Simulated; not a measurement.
The calculation used DFT PBE, scalar-relativistic, plane waves, PAW. Cutoff 420 eV, Γ-centred meshes of about 0.25 Å⁻¹ or finer for metals and 0.3 Å⁻¹ for insulators (2π included), Gaussian smearing. No spin polarisation.

These are static total energies at zero pressure.

Compare these two cells of Sn3As, each relaxed at this level.

A.

```
Sn As
1.0
     6.66688    0.00000    0.00000
    -3.33344    5.77369    0.00000
     0.00000    0.00000    5.31918
Sn As
6 2
Cartesian
  4.9599 0.9855 3.9894
  1.7070 0.9855 3.9894
  3.3334 3.8026 3.9894
  -1.6264 4.7882 1.3298
  1.6264 4.7882 1.3298
  0.0000 1.9711 1.3298
  3.3334 1.9246 1.3298
  0.0000 3.8491 3.9894
```

B.

```
Sn As
1.0
     4.69714    0.00000    0.00000
     0.00000    4.69714    0.00000
     0.00000    0.00000    4.69714
Sn As
3 1
Direct
  0.00000 0.50000 0.50000
  0.50000 0.00000 0.50000
  0.50000 0.50000 0.00000
  0.00000 0.00000 0.00000
```

Question: Which is lower in energy, and by how much?

Answer: They are level within the accuracy (4 meV/atom apart, with A the lower in these runs). A has the Ni3Sn (D0_19) type, space group P6_3/mmc (No. 194), 25.6 Å³/atom and no gap on its mesh; B has the Cu3Au (L1_2) type, space group Pm-3m (No. 221), 25.9 Å³/atom and no gap. Even the lower one lies +0.14 eV/atom against the reference forms of the elements (uncorrected), so neither is stable at this level. In A, Sn is surrounded by 8 Sn at 3.25–3.41 Å and 4 As at 3.26–3.33 Å; As has 12 Sn at 3.26–3.33 Å. In B, Sn is surrounded by 4 As at 3.32 Å and 8 Sn at 3.32 Å; As is surrounded by 12 Sn at 3.32 Å. Both come from trial cells of a structure search, whose lowest cell (R-3m, 27.1 Å³/atom) lies 112 meV/atom below the lower of the two.

The k mesh leaves some 4 meV/atom of noise in the energy of each metallic cell. In Pm-3m an odd number of electrons in the primitive cell allows no gap without spin; a larger cell or a magnetic state could open one. Cells relaxed within their symmetry can be saddle points. Some structure types and database cells were kept out of the candidates from the start, so a known form may be missing.

Time and hardware: 3 of the runs behind this (PBE cell relaxation; inputs of 4 to 8 atoms) needed 53 s to 6.8 min of wall time each, on one thread of Intel Xeon at 2.5 GHz (Skylake/Cascade Lake). Launch command: `dft run input.yaml --threads 1 --pin off --max-ram 2560MiB --backend cpu --events-out ev --progress --plain --runs-dir out`. The hosts were shared, so the times are rough. The program was a development build.
